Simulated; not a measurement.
Theory: DFT PBE, scalar-relativistic, plane waves, PAW, and for the lanthanide a 4f-in-core norm-conserving potential. All cells share a 770 eV cutoff and Γ-centred k meshes spaced at most about 0.3 Å⁻¹ (about 0.25 or finer for metals, 2π included). No spin polarisation.

These are static total energies at zero pressure.

Question: Which of these relaxed structures of Cs₄ErTe is the lowest in energy?
A.

Space group R-3m:H (No. 166). a = 6.082 Å, b = 6.082 Å, c = 39.046 Å, α = 90.00°, β = 90.00°, γ = 120.00°
```csv
atom,site,symmetry,x,y,z
Cs,6c,3m,0.6667,0.3333,0.7289
Cs,6c,3m,0.0000,0.0000,0.8694
Er,3a,-3m,0.0000,0.0000,0.0000
Te,3b,-3m,0.6667,0.3333,0.8333
```

B.

Space group P6mm (No. 183). a = 7.272 Å, b = 7.272 Å, c = 10.175 Å, α = 90.00°, β = 90.00°, γ = 120.00°
```
atom  site  symmetry       x       y       z
  Cs    2b       3m. 0.3333  0.6667  0.3435
  Cs    2b       3m. 0.3333  0.6667  0.8817
  Er    1a       6mm  0.0000  0.0000  0.1016
  Te    1a       6mm  0.0000  0.0000  0.8228
```

Answer: B. The other, A, lies 54 meV/atom higher. Counting Cs or Er atoms around Te (for each partner element, those within 1.25 times its shortest distance or 1.15 times the sum of covalent radii, where it is the nearest in units of that sum or under 1.3; a plus sign parts groups by distance over the sum of covalent radii): B has Te 1+6; A has Te 8. Both come from invented guesses. The lowest form computed isn't among them: it has space group I422 (No. 97), 66.9 Å³/atom and lies 70 meV/atom below the best shown.

These runs have no spin–orbit coupling, which can matter for Te. Cells relaxed within their symmetry can be saddle points. Some types were kept out of the candidates beforehand, so the set may lack a known form.

The lanthanide is trivalent by construction, without f bands, f moments or other valences.
